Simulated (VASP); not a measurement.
# VASP 6.6.1, PBE single-point calculation, MgTe (rocksalt)

INCAR

```
NBANDS = 11
LELF = .TRUE.
ISMEAR = -1
LREAL = .FALSE.
PREC = Accurate
GGA = PE
LASPH = .TRUE.
ISIF = 2
NSW = 0
EDIFF = 1E-7
NELM = 120
LCHARG = .TRUE.
IBRION = -1
SIGMA = 0.02
ENCUT = 520
LWAVE = .FALSE.
```

KPOINTS

```
KPOINTS created by Atomic Simulation Environment
0
Gamma
8 8 8
0 0 0
```

KPOINTS_OPT

```
special points
8
Reciprocal
0.0000000000 0.0000000000 0.0000000000 1
0.5000000000 0.0000000000 0.5000000000 1
0.6250000000 0.2500000000 0.6250000000 1
0.3750000000 0.3750000000 0.7500000000 1
0.5000000000 0.5000000000 0.5000000000 1
0.5000000000 0.2500000000 0.7500000000 1
-0.0703120000 0.0000000000 0.0703130000 1
0.0000000000 0.5000000000 0.5000000000 1
```

POSCAR

```
Mg Te
 1.0000000000000000
     0.0000000000000000    2.9754042787118458    2.9754042787118458
     2.9754042787118458   -0.0000000000000000    2.9754042787118458
     2.9754042787118458    2.9754042787118458    0.0000000000000000
 Mg  Te
   1   1
Cartesian
  0.0000000000000000 -0.0000000000000000 -0.0000000000000000
  2.9754042787118462  2.9754042787118462  2.9754042787118462
```

VASP ran with the recommended PBE PAW datasets (8 valence electrons in the cell).

Command

```
mpirun -np 1 vasp_std
```

OSZICAR

```
N       E                     dE             d eps       ncg     rms          rms(c)
DAV:   1     0.205211507116E+02    0.20521E+02   -0.31762E+03   654   0.571E+02
DAV:   2    -0.531548409581E+01   -0.25837E+02   -0.24771E+02   798   0.818E+01
DAV:   3    -0.647054512783E+01   -0.11551E+01   -0.11534E+01   807   0.191E+01
DAV:   4    -0.648176516308E+01   -0.11220E-01   -0.11220E-01   746   0.222E+00
DAV:   5    -0.648196276947E+01   -0.19761E-03   -0.19761E-03   755   0.277E-01    0.324E+00
DAV:   6    -0.631249754402E+01    0.16947E+00   -0.24432E-01   689   0.175E+00    0.214E+00
DAV:   7    -0.627403863180E+01    0.38459E-01   -0.18338E-01   707   0.159E+00    0.868E-01
DAV:   8    -0.627336339670E+01    0.67524E-03   -0.87226E-03   700   0.459E-01    0.183E-01
DAV:   9    -0.627338225193E+01   -0.18855E-04   -0.28087E-04   730   0.986E-02    0.717E-02
DAV:  10    -0.627338543962E+01   -0.31877E-05   -0.25325E-05   719   0.254E-02    0.133E-02
DAV:  11    -0.627338633882E+01   -0.89920E-06   -0.37527E-06   756   0.102E-02    0.134E-02
DAV:  12    -0.627338571832E+01    0.62050E-06   -0.12736E-07   722   0.212E-03    0.389E-03
DAV:  13    -0.627338563767E+01    0.80650E-07   -0.24674E-07   643   0.176E-03
   1 F= -.62733856E+01 E0= -.62733856E+01  d E =-.170508E-06
       N       E                     dE             ncg
DAV:   1     0.648186748444E+03   -0.12164E+04      176
DAV:   2     0.456020754554E+03   -0.19217E+03      210
DAV:   3     0.447919109935E+03   -0.81016E+01      245
DAV:   4     0.447857150021E+03   -0.61960E-01      222
DAV:   5     0.447856196671E+03   -0.95335E-03      216
DAV:   6     0.447856170316E+03   -0.26355E-04      217
DAV:   7     0.447856169404E+03   -0.91249E-06      222
DAV:   8     0.447856169372E+03   -0.31339E-07      209
```

From OUTCAR

```
k-points           NKPTS =     29   k-points in BZ     NKDIM =     29   number of bands    NBANDS=     11

   NELECT =       8.0000    total number of electrons

   dimension x,y,z NGX =    32 NGY =   32 NGZ =   32
   dimension x,y,z NGXF=    64 NGYF=   64 NGZF=   64

  energy-cutoff  :      520.00
  volume of cell :       52.68
      direct lattice vectors                 reciprocal lattice vectors
     0.000000000  2.975404279  2.975404279    -0.168044391  0.168044391  0.168044391
     2.975404279  0.000000000  2.975404279     0.168044391 -0.168044391  0.168044391
     2.975404279  2.975404279  0.000000000     0.168044391  0.168044391 -0.168044391

 k-points in reciprocal lattice and weights: KPOINTS created by Atomic Simulation Env
   0.00000000  0.00000000  0.00000000       0.002
   0.12500000  0.00000000  0.00000000       0.016
   0.25000000  0.00000000  0.00000000       0.016
   0.37500000  0.00000000  0.00000000       0.016
   0.50000000  0.00000000  0.00000000       0.008
   0.12500000  0.12500000  0.00000000       0.012
   0.25000000  0.12500000  0.00000000       0.047
   0.37500000  0.12500000  0.00000000       0.047
   ...

 E-fermi :   4.7628

 k-point     1 :       0.0000    0.0000    0.0000
  band No.  band energies     occupation
      1      -6.8679      2.00000
      2       4.5383      1.99997
      3       4.5383      1.99997
      4       4.5383      1.99997
      5       6.7074      0.00000
      6      10.5409      0.00000
      7      10.5409      0.00000
      8      10.5409      0.00000
      9      12.7533      0.00000
     10      12.7533      0.00000
     11      12.8699      0.00000

 k-point     2 :       0.1250    0.0000    0.0000
  band No.  band energies     occupation
      1      -6.7393      2.00000
      2       3.3248      2.00000
      3       4.4483      2.00000
      4       4.4483      2.00000
      5       7.5962      0.00000
      6      10.3702      0.00000
      7      10.6964      0.00000
      8      10.6964      0.00000
      9      11.4925      0.00000
     10      11.4925      0.00000
     11      12.4740      0.00000

 k-point     3 :       0.2500    0.0000    0.0000
  band No.  band energies     occupation
      1      -6.3890      2.00000
      2       1.5902      2.00000
      3       4.2564      2.00000
      4       4.2564      2.00000
      5       7.9718      0.00000
      6       9.9033      0.00000
      7       9.9033      0.00000
      8      11.0059      0.00000
      9      12.0138      0.00000
     10      12.2369      0.00000
     11      12.2369      0.00000

 k-point     4 :       0.3750    0.0000    0.0000
  band No.  band energies     occupation
      1      -5.9557      2.00000
      2       0.2385      2.00000
      3       4.0923      2.00000
      4       4.0923      2.00000
      5       7.8023      0.00000
      6       9.2149      0.00000
      7       9.2149      0.00000
      8      10.8039      0.00000
      9      13.4823      0.00000
     10      13.8733      0.00000
     11      13.8733      0.00000

 k-point     5 :       0.5000    0.0000    0.0000
  band No.  band energies     occupation
      1      -5.7375      2.00000
      2      -0.2963      2.00000
      3       4.0307      2.00000
      4       4.0307      2.00000
      5       7.7176      0.00000
      6       8.9774      0.00000
      7       8.9774      0.00000
      8      10.6011      0.00000
      9      14.8208      0.00000
     10      15.6623      0.00000
     11      15.6623      0.00000

 k-point     6 :       0.1250    0.1250    0.0000
  band No.  band energies     occupation
      1      -6.6968      2.00000
      2       3.4042      2.00000
      3       4.1641      2.00000
      4       4.1641      2.00000
      5       7.9949      0.00000
      6       9.6871      0.00000
      7      10.1635      0.00000
      8      11.1998      0.00000
      9      11.1998      0.00000
     10      12.9646      0.00000
     11      13.3015      0.00000

 k-point     7 :       0.2500    0.1250    0.0000
  band No.  band energies     occupation
      1      -6.4206      2.00000
      2       2.0884      2.00000
      3       3.8692      2.00000
      4       3.9727      2.00000
      5       8.2526      0.00000
      6       9.4086      0.00000
      7       9.7764      0.00000
      8      11.0935      0.00000
      9      12.0938      0.00000
     10      13.0094      0.00000
     11      13.1926      0.00000

 k-point     8 :       0.3750    0.1250    0.0000
  band No.  band energies     occupation
      1      -6.0080      2.00000
      2       0.7111      2.00000
      3       3.6430      2.00000
      4       3.7177      2.00000
      5       7.8965      0.00000
      6       9.0711      0.00000
      7      10.2005      0.00000
      8      11.0064      0.00000
      9      12.2026      0.00000
     10      14.2607      0.00000
     11      14.5210      0.00000

 k-point     9 :       0.5000    0.1250    0.0000
  band No.  band energies     occupation
      1      -5.6969      2.00000
      2      -0.0774      2.00000
      3       3.3110      2.00000
      4       3.7673      2.00000
      5       7.8310      0.00000
      6       8.8645      0.00000
      7       9.5662      0.00000
      8      11.9530      0.00000
      9      12.8890      0.00000
     10      15.2464      0.00000
     11      15.7028      0.00000

 k-point    10 :      -0.3750    0.1250    0.0000
  band No.  band energies     occupation
      1      -5.7700      2.00000
      2       0.0928      2.00000
      3       3.1505      2.00000
      4       3.9977      2.00000
      5       8.1654      0.00000
      6       8.8429      0.00000
      7       9.3217      0.00000
      8      12.0136      0.00000
      9      13.2762      0.00000
     10      13.6255      0.00000
     11      15.2852      0.00000

 k-point    11 :      -0.2500    0.1250    0.0000
  band No.  band energies     occupation
      1      -6.1515      2.00000
      2       1.1113      2.00000
      3       3.2592      2.00000
      4       4.3080      2.00000
      5       8.6681      0.00000
      6       9.1867      0.00000
      7       9.5138      0.00000
      8      11.0230      0.00000
      9      11.9780      0.00000
     10      12.9464      0.00000
     11      14.6811      0.00000

 k-point    12 :      -0.1250    0.1250    0.0000
  band No.  band energies     occupation
      1      -6.5363      2.00000
      2       2.4300      2.00000
      3       3.7421      2.00000
      4       4.5138      1.99999
      5       8.4227      0.00000
      6      10.1144      0.00000
      7      10.1523      0.00000
      8      10.1584      0.00000
      9      11.0282      0.00000
     10      12.8050      0.00000
     11      13.3546      0.00000

 k-point    13 :       0.2500    0.2500    0.0000
  band No.  band energies     occupation
      1      -6.2353      2.00000
      2       1.9573      2.00000
      3       3.4636      2.00000
      4       3.4636      2.00000
      5       7.1425      0.00000
      6       8.5897      0.00000
      7      11.0434      0.00000
      8      12.5049      0.00000
      9      12.5049      0.00000
     10      13.5773      0.00000
     11      14.8159      0.00000

 k-point    14 :       0.3750    0.2500    0.0000
  band No.  band energies     occupation
      1      -5.8997      2.00000
      2       1.1287      2.00000
      3       2.9677      2.00000
      4       3.2379      2.00000
      5       6.6212      0.00000
      6       8.7153      0.00000
      7      11.4474      0.00000
      8      11.9186      0.00000
      9      13.5806      0.00000
     10      15.1305      0.00000
     11      15.4692      0.00000

 k-point    15 :       0.5000    0.2500    0.0000
  band No.  band energies     occupation
      1      -5.5875      2.00000
      2       0.4649      2.00000
      3       2.2634      2.00000
      4       3.2645      2.00000
      5       6.6877      0.00000
      6       9.8069      0.00000
      7      11.0181      0.00000
      8      11.4106      0.00000
      9      13.9360      0.00000
     10      15.6704      0.00000
     11      16.0106      0.00000

 k-point    16 :      -0.3750    0.2500    0.0000
  band No.  band energies     occupation
      1      -5.5406      2.00000
      2       0.3839      2.00000
      3       1.8544      2.00000
      4       3.5379      2.00000
      5       7.1159      0.00000
      6      10.3283      0.00000
      7      10.4587      0.00000
      8      12.3412      0.00000
      9      13.1526      0.00000
     10      13.9037      0.00000
     11      14.8406      0.00000

 ...

  Total        0.1723069      0.1723069      0.1723069      0.0000000      0.0000000     -0.0000000
  in kB        5.2401698      5.2401698      5.2401698      0.0000000      0.0000000     -0.0000000
  external PRESSURE =       5.2401698 kB  Pullay stress =       0.0000000 kB

 POSITION                                       TOTAL-FORCE (eV/Angst)
 -----------------------------------------------------------------------------------
      0.00000      0.00000      0.00000        -0.000000     -0.000000     -0.000000
      2.97540      2.97540      2.97540         0.000000      0.000000      0.000000
 -----------------------------------------------------------------------------------
    total drift:                               -0.000000     -0.000000      0.000000

  FREE ENERGIE OF THE ION-ELECTRON SYSTEM (eV)
  ---------------------------------------------------
  free  energy   TOTEN  =        -6.2733856377 eV

  energy  without entropy=       -6.2733854672  energy(sigma->0) =       -6.27338555
```

```yaml
gap_between_bands_v_and_c: 0.43 eV
least_direct_gap: 2.17 eV
pressure: 0.5 GPa
```

Band v is the last that the valence electrons fill when counted band by band, and c is the next.

The run took about 15 s on one core of a shared host (Intel Xeon Platinum 8488C) and held 0.18 GiB at most.
